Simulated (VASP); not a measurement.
A run of VASP 6.6.1 is set up as follows.

File INCAR:

```
PREC = Accurate ; ENCUT = 520
EDIFF = 1E-6 ; ISMEAR = 0
SIGMA = 0.02 ; LREAL = False
LASPH = True ; NELM = 60
ALGO = Normal ; ISIF = 2
LWAVE = False ; LCHARG = True
LDIPOL = True ; IDIPOL = 3
DIPOL = 0.5 0.5 0.500 ; GGA = PE
IVDW = 12 ; LELF = True
LVHAR = True ; LVACPOTAV = True
NBANDS = 16
```

Contents of KPOINTS:

```
Automatic mesh
0
Gamma
  9 9 1
```

POSCAR

```
GaP
1.0
    3.8810979809      0.0000000000      0.0000000000
   -1.9405489905      3.3611294461      0.0000000000
    0.0000000000      0.0000000000     28.0000000000
Ga P
1 1
Direct
    0.3333333333      0.6666666667      0.5070607895
    0.6666666667      0.3333333333      0.4929392105
```

Potentials or basis: VASP PAW PBE potentials, release 64 (Ga_d, P).

Run with:

```bash
$ cat potpaw_PBE.64/Ga_d/POTCAR potpaw_PBE.64/P/POTCAR > POTCAR
$ mpirun -np 1 vasp_std > vasp.out
```

Q: What does it give for the band gap on the k mesh?

A: 1.77 eV, indirect (least direct gap 2.19 eV).

Q: What does it give for the ionisation potential of the upper face?

A: 4.94 eV.

Forces on the atoms (eV/Å):
```
Ga   0.000  0.000  0.004
P    0.000  0.000 -0.004
```

The PBE+D3(BJ) single point behind this (2 atoms in its input) took 1.8 min (wall time) on one MPI rank of Intel Xeon Platinum 8375C (Ice Lake). The host was shared, so the time is rough.
